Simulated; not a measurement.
Electric field gradients in ZnHg

Theory: DFT PBE, scalar-relativistic, plane waves, PAW. Cutoff 420 eV, 15×15×15 k-points (Γ-centred), Fermi-Dirac smearing of 0.15 eV. No spin polarisation.

Relaxed structure:
```xyz
2
Lattice="1.7146 0.9899 4.1396 -1.7146 0.9899 4.1396 0.0000 -1.9798 4.1396" Properties=species:S:1:pos:R:3 pbc="T T T"
Zn    0.0000    0.0000    6.2095
Hg    0.0000    0.0000    0.0000
```

This structure is a trial: an element of a database structure was replaced and the cell relaxed, so another structure or a mixture of phases may lie lower. In a metal these results depend on the k mesh and the smearing. Spin–orbit coupling is left out, which matters for gradients at heavy nuclei.

Give V_zz (10²¹ V/m²) and the asymmetry η at each distinct site.

Answers

| atom | V_zz | η |
| --- | --- | --- |
| Zn (atom 1) | -2.20 | 0.00 |
| Hg (atom 2) | -13.90 | 0.00 |

Run time: the run behind this (2 atoms in its input, 2 SCF iterations) took 14 s of wall time on one thread (processor not recorded). The program was a development build.
